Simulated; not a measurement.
Computed with DFT PBE, scalar-relativistic, plane waves, PAW. All cells share a 420 eV cutoff and Γ-centred k meshes spaced at most about 0.3 Å⁻¹ (about 0.25 or finer for metals, 2π included). No spin polarisation.

Temperature and zero-point effects are left out.

Question: Which of these relaxed structures of Ti2Cl is the lowest in energy?
A.

```
Ti Cl
1.0
     1.56273    0.90224   14.19697
    -1.56273    0.90224   14.19697
     0.00000   -1.80449   14.19697
Ti Cl
4 2
Direct
  0.58919 0.58919 0.58919
  0.30691 0.30691 0.30691
  0.41081 0.41081 0.41081
  0.69309 0.69309 0.69309
  0.88365 0.88365 0.88365
  0.11635 0.11635 0.11635
```

B.

```
Ti Cl
1.0
     3.15259    0.00000    0.00000
    -1.57629    2.73022    0.00000
     0.00000    0.00000   11.61656
Ti Cl
4 2
Direct
  0.33333 0.66667 0.41238
  0.33333 0.66667 0.08762
  0.66667 0.33333 0.91238
  0.66667 0.33333 0.58762
  0.00000 0.00000 0.25000
  0.00000 0.00000 0.75000
```

Answer: A. The other, B, lies 234 meV/atom higher. Forms: A R-3m; B P6_3/mmc. Counting Cl atoms around Ti (those within 1.25 times the shortest such distance or 1.15 times the sum of covalent radii, 1.27 where that leaves under three; a plus sign parts nearer from farther groups; the shortest distance is added where it exceeds 1.18 times the sum of covalent radii; a slash parts the counts of unlike sites): A has Ti 3/3+3 from 4.2 Å; B has Ti 3. Both come from invented guesses.

Cells relaxed within their symmetry can be saddle points. Some structure types and database cells were kept out of the candidates from the start, so a known form may be missing.
